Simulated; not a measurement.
What does the program print for the nuclei with this input?

The cell is a COD entry, its atoms then relaxed with PBE in this cell.

```yaml
crystal:
  lattice:
    - [7.176, 0.0, 0.0]
    - [-3.588, 6.2145982976, 0.0]
    - [0.0, 0.0, 7.344]
  atoms:
    - { symbol: La, position: [0.3279463594, 0.3279463594, 0.0] }
    - { symbol: La, position: [0.0, 0.3279463594, 0.5] }
    - { symbol: La, position: [0.6720536406, 0.0, 0.0] }
    - { symbol: La, position: [0.6720536406, 0.6720536406, 0.5] }
    - { symbol: La, position: [0.0, 0.6720536406, 0.0] }
    - { symbol: La, position: [0.3279463594, 0.0, 0.5] }
    - { symbol: F, position: [0.3447986834, 0.0007968009, 0.1659282485] }
    - { symbol: F, position: [0.3440018824, 0.3447986834, 0.6659282485] }
    - { symbol: F, position: [0.9992031991, 0.3440018824, 0.1659282485] }
    - { symbol: F, position: [0.6552013166, 0.9992031991, 0.6659282485] }
    - { symbol: F, position: [0.6559981176, 0.6552013166, 0.1659282485] }
    - { symbol: F, position: [0.0007968009, 0.6559981176, 0.6659282485] }
    - { symbol: F, position: [0.9992031991, 0.6552013166, 0.3340717515] }
    - { symbol: F, position: [0.6552013166, 0.6559981176, 0.8340717515] }
    - { symbol: F, position: [0.6559981176, 0.0007968009, 0.3340717515] }
    - { symbol: F, position: [0.0007968009, 0.3447986834, 0.8340717515] }
    - { symbol: F, position: [0.3447986834, 0.3440018824, 0.3340717515] }
    - { symbol: F, position: [0.3440018824, 0.9992031991, 0.8340717515] }
    - { symbol: F, position: [0.3333333333, 0.6666666667, 0.001835238] }
    - { symbol: F, position: [0.6666666667, 0.3333333333, 0.501835238] }
    - { symbol: F, position: [0.3333333333, 0.6666666667, 0.498164762] }
    - { symbol: F, position: [0.6666666667, 0.3333333333, 0.998164762] }
    - { symbol: F, position: [0.0, 0.0, 0.25] }
    - { symbol: F, position: [0.0, 0.0, 0.75] }
kpoints:
  mp_grid: { grid: [4, 4, 3] }
scf:
  occupations: { method: fermi_dirac, width: 0.02 }
hamiltonian:
  xc: r2scan
  pseudopotentials: { kind: paw }
output:
  forces: true
  stress: true
  populations: true
  efg: { quadrupole_moments_barn: { La: 0.206 }, contact_densities: true }
```

```sh
dft run input.yaml --threads 1 --pin off --max-ram 3072MiB --backend cpu --events-out ev --progress --plain --runs-dir out
```

Of the output, the block on the nuclei alone is shown; the set-up, the SCF iterations, energies, forces and stress are cut. One atom of each set with nearly equal values is shown.

```
--- PAW observables at the nuclei: V_zz in 10²¹ V/m², potentials from the cell's mean, atoms counted from 1 ---
  atom   1  La V_zz =   +13.625577   η = 0.2380   by run symmetry: allowed   C_q = +67.8698 MHz
            electrostatic potential = -9872.886420 V   contact ρ = 2245799.653592 e/Å³
  atom   7  F  V_zz =    -0.787863   η = 0.7447   by run symmetry: allowed
            electrostatic potential = -742.634452 V   contact ρ = 3120.297957 e/Å³
  atom  19  F  V_zz =    -2.550429   η = 0.0000   by run symmetry: allowed
            electrostatic potential = -742.068461 V   contact ρ = 3120.264577 e/Å³
  atom  23  F  V_zz =    +7.914501   η = 0.0000   by run symmetry: allowed
            electrostatic potential = -743.342949 V   contact ρ = 3120.635514 e/Å³
```

The run took 69 s of wall time (69 s of CPU time) and 1.3 GiB at its peak, on 1 thread of Intel Xeon Platinum 8488C (Sapphire Rapids) (x86_64; 2 cores open to the job, memory cap 3.0 GiB, no GPU), a shared host with a load of 0.5 a core.

At this cell the principal stresses reach 8 GPa in size with r2SCAN, which can matter for small gradients. Without spin–orbit coupling (the program notes it for La) the gradients can shift by some per cent, and by up to a factor of two, as the program warns.
